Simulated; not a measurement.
Ordered cells of (Cd,Hg)Te on the zincblende lattice

Small ordered supercells, each relaxed with r2SCAN; x is the share of Hg. They stand for particular orderings, not for the random alloy. Computed values alone, no measurements; non-magnetic cells, some hypothetical.

CdHgTe2 (R3m, 4 atoms):
```
Cd Hg Te
1.0
     2.32332    1.34137    7.56972
    -2.32332    1.34137    7.56972
     0.00000   -2.68274    7.56972
Cd Hg Te
1 1 2
Direct
  0.00033 0.00033 0.00033
  0.49999 0.49999 0.49999
  0.37454 0.37454 0.37454
  0.87514 0.87514 0.87514
```

CdHgTe2 (P-4m2, 4 atoms):
```
Cd Te Hg
1.0
     4.64832    0.00000    0.00000
     0.00000    4.64832    0.00000
     0.00000    0.00000    6.54946
Cd Te Hg
1 2 1
Direct
  0.00000 0.00000 0.00000
  0.00000 0.50000 0.24886
  0.50000 0.00000 0.75114
  0.50000 0.50000 0.50000
```

d is direct, i indirect.

| cell | x | volume (Å³/atom) | gap, PBE (eV) | gap, r2SCAN (eV) | gap, HSE06 (eV) |
| --- | --- | --- | --- | --- | --- |
| CdTe (zincblende) | 0 | 35.29 | 0.66 d (Γ) | 1.16 d (Γ) | 1.53 d (Γ) |
| CdHgTe2 (R3m, 4 atoms) | 0.500 | 35.39 | 0 | 0.15 d (Γ) | 0.55 d (Γ) |
| CdHgTe2 (P-4m2, 4 atoms) | 0.500 | 35.38 | 0 | 0.28 d (Γ) | 0.66 d (Γ) |
| HgTe (zincblende) | 1 | 35.58 | 0 | 0 | – |

Against the straight line between the end members the volume departs by -0.1 % (CdHgTe2 (R3m, 4 atoms)), -0.2 % (CdHgTe2 (P-4m2, 4 atoms)).

Spin-orbit coupling is left out; in compounds of Pb, Bi, Tl or Hg it can lower a gap by up to about 1 eV, split its edges or invert the bands.

The meshes of the hybrids are coarse, so their gaps aren't converged to the digits shown.

Timing: 20 timed runs behind this (inputs of 2 to 4 atoms) took 2.2 s to 6.3 min of wall time each (median 19 s), on 2 to 4 threads of various Arm Neoverse and Intel Xeon processors. Of these: PBE band structure (4 runs), 2.2 to 27 s each; r2SCAN single point (4 runs), 2.5 to 31 s each; r2SCAN relaxation (4 runs), 6.8 to 95 s each; HSE06 single point (3 runs), 17 s to 6.3 min each. The times give a sense of scale, and aren't a controlled comparison. The hosts were shared, so the times are rough. The program was a development build.
